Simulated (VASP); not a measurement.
Set up this calculation in VASP 6.6.1, as the native input.

* Task: electric field gradients
* Functional: PBE
* Potentials or basis: VASP PAW PBE potentials, release 64 (Pt, Te)
* Cutoff: 520 eV
* k mesh: 9 × 9 × 9
* Occupations: fermi-dirac, width 0.05 eV
* Spin: no spin polarisation
* Dipole correction: no
* Further INCAR settings: ALGO = Normal; EDIFF = 1e-08; NBANDS = 15

The structure of TePt lies in POSCAR:

```
TePt
1.0
    0.0000000000      3.0355999660      3.0355999660
    3.0355999660      0.0000000000      3.0355999660
    3.0355999660      3.0355999660      0.0000000000
Pt Te
1 1
Direct
    0.0000000000      0.0000000000      0.0000000000
    0.2500000000      0.2500000000      0.2500000000
```

Measurements of this composition are mostly on another form, of space group No. 166.

The cell isn't the ideal one: volume scaled by 1.02, PAW files.

The input as run:

INCAR

```
ALGO     = Normal         # electronic algorithm
EDIFF    = 1E-8           # SCF threshold, eV
ENCUT    = 520            # plane-wave cutoff, eV
GGA      = PE             # functional
ISIF     = 2              # what is computed and relaxed
ISMEAR   = -1             # smearing method
LASPH    = T              # aspherical terms in the spheres
LCHARG   = F              # write CHGCAR
LEFG     = T            
LREAL    = F              # projectors in reciprocal space
LWAVE    = F              # write WAVECAR
NBANDS   = 15             # bands
NELM     = 80             # most SCF steps
PREC     = Accurate       # precision mode
SIGMA    = 0.05           # smearing width, eV
```

KPOINTS

```
k-points
0
Gamma
  9 9 9
```

Potentials or basis: VASP PAW PBE potentials, release 64 (Pt, Te).

Run with:

```sh
$ cat potpaw_PBE.64/Pt/POTCAR potpaw_PBE.64/Te/POTCAR > POTCAR
$ mpirun -np 1 vasp_std > vasp.out
```

Results of the run:

```json
{
  "Pressure": "-1.8 GPa",
  "Band gap on the k mesh": "none (metal or under the smearing width)"
}
```

Wall time 12 s on 1 thread of Intel(R) Xeon(R) 6975P-C (Granite Rapids) (shared host), peak memory 0.19 GiB.
